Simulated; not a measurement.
The numbers come from plane-wave PAW DFT: PBE, no spin polarisation, 420 eV, 5×5×1 (shifted by 0, 0.5, 0 steps) k points, fermi-dirac occupations (width 0.1 eV). Nothing was relaxed.

Computed maps in the lattice plane spanned by a (left to right, 3.97 Å, 12 points from zero) and c (bottom to top, 25.79 Å, 26 points from zero), 90° apart, at height 0.534 along b. The fields are smooth PAW ones with compensation charges, not the true ones near nuclei.

Valence density. Digits on a logarithmic scale: 0 up to 0.03 e/Å³, each further digit a factor of 1.6, 9 from 1.3 e/Å³ up:
```
000000000000
000000000000
000000000000
000000000000
000000000000
000000000000
554334543345
999799999799
554456765445
123699998521
554457765445
999799999799
654456765445
123599998531
554457775445
999799999789
554456775445
123589999632
000245654210
000000000000
000000000000
000000000000
000000000000
000000000000
000000000000
000000000000
```

ELF. Ten even steps from '0' (0.00) to '9' (0.83):
```
000000000000
000000000000
000000000000
000000000000
000000000000
110000000011
776101310167
589265037298
652011210025
001798599510
641022221014
489265047298
762011211026
001698389610
652012321015
589265047299
652011221014
001698479720
000368987410
000001110000
000000000000
000000000000
000000000000
000000000000
000000000000
000000000000
```

The cell is TiPbO$_{3}$. Which atoms lie within 0.2 Å of this plane, and where (fractions of a and c)?

Ti at (0.51, 0.38), Ti at (0.50, 0.54), Ti at (0.51, 0.69), O at (0.01, 0.38), O at (0.01, 0.54), O at (1.00, 0.69), O at (0.51, 0.31), O at (0.50, 0.46), O at (0.49, 0.61). The whole cell:
```xyz
15
Lattice="3.9687 0.0000 0.0000 0.0004 4.0486 0.0000 0.0000 0.0000 25.7922" Properties=species:S:1:pos:R:3 pbc="T T T"
Pb    0.0383    4.0132    8.0014
Pb    0.0456    4.0283   11.8186
Pb    0.0022    0.0018   15.8688
Ti    2.0055    2.0925    9.8925
Ti    2.0014    2.1619   13.8460
Ti    2.0254    2.0977   17.8534
O     2.0058    0.2894    9.9228
O     1.9682    0.2393   13.8516
O     2.0492    0.2998   17.9224
O     0.0377    2.3472    9.9276
O     0.0255    2.2983   13.8511
O     3.9661    2.3516   17.8605
O     2.0372    2.2666    7.8698
O     1.9808    2.2684   11.8451
O     1.9275    2.3374   15.8071
```

Origin: a slab in vacuum, so it need not be a known compound. Caveats: the exchange-correlation potential is rough where the density is thin; atoms or cell far from equilibrium.

Cost: the run behind this (15 atoms in its input) took 97 s of wall time on 2 threads (processor not recorded). The program was a development build.
